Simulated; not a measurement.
Runs of the program on SiTe. It takes space group Pm-3m (No. 221, cubic). The conventional cell has a = 3.768 Å, b = 3.768 Å, c = 3.768 Å, α = 90.00°, β = 90.00°, γ = 90.00°. Si (site symmetry m-3m) has 8 Te at 3.26 Å as nearest neighbours. Te (site symmetry m-3m) has 8 Si at 3.26 Å as nearest neighbours. The cell was built by a generator and needn't be a form met in nature.

| task | level | spin | cell | k mesh | points for each segment of the path | gap on the mesh (eV) | pressure (GPa) | relaxed volume (Å³/atom) |
| --- | --- | --- | --- | --- | --- | --- | --- | --- |
| relaxation of cell and atoms | HSE06 | off | relaxed | 4 × 4 × 4 | - | none | 0.0 | 22.20 |
| single point | HSE06 | SOC, no magnetisation | as given | 3 × 3 × 3 | - | - | -4.2 | - |
| single point | PBE0 | SOC, no magnetisation | as given | 3 × 3 × 3 | - | 1.00 | -4.2 | - |
| band structure | HSE06 | off | as given | 4 × 4 × 4 | 4 | none | (b) | - |
| single point | B3LYP | off | as given | 4 × 4 × 4 | - | none | -2.7 | - |
| single point | PBEsol0 | off | as given | 4 × 4 × 4 | - | none | -9.0 | - |
| relaxation of cell and atoms | B3LYP | off | relaxed | 4 × 4 × 4 | - | none | 0.0 | (a) |
| band structure | HSE03 | off | as given | 4 × 4 × 4 | 4 | none | -7.3 | - |

Alike in all rows: potentials or basis built-in PAW; cutoff (eV) 420; smearing fermi-dirac 0.05 eV; the mesh is coarse, so values aren't converged.

Fill in the values left out.

(a) 25.15; (b) -7.5.

Caveats: all runs use coarse meshes; the PAW data sets come from PBE, with cores solved anew for the run's functional, which leaves a small shift of forces and pressure; the thresholds are loose for stress (some runs); the plane-wave basis is chosen anew once the cell has moved, so the energies of steps on either side of that aren't comparable (some runs); spin-orbit coupling is left out, which moves the levels of the heavy elements (some runs); the volume moved by over 15 % (some runs); odd divisions of the mesh miss points on the zone boundary, where band edges often lie, so the gap on the mesh can be too wide (some runs).

A k mesh can miss the band edges, and rows without SOC leave out spin-orbit coupling on Te.

A gap of «none» marks a metal or a gap under the smearing width.

Timing: 8 timed runs behind this (inputs of 2 atoms) took 5.3 to 83 s of wall time each (median 29 s), on 2 threads of AMD EPYC 7R13 (Zen 3) or Intel Xeon Platinum 8259CL (Skylake/Cascade Lake), plus one NVIDIA H100 GPU for 7 of the runs. Among them: B3LYP single point, 5.3 s on one NVIDIA H100 GPU, with 2 threads; PBEsol0 single point, 5.3 s on one NVIDIA H100 GPU, with 2 threads; HSE06 single point with spin-orbit coupling, 18 s on one NVIDIA H100 GPU, with 2 threads; B3LYP cell relaxation, 40 s on one NVIDIA H100 GPU, with 2 threads; HSE06 cell relaxation, 62 s on one NVIDIA H100 GPU, with 2 threads; HSE06 band structure, 83 s on 2 threads. This isn't a like-for-like benchmark. The hosts were shared, and the program was a development build.
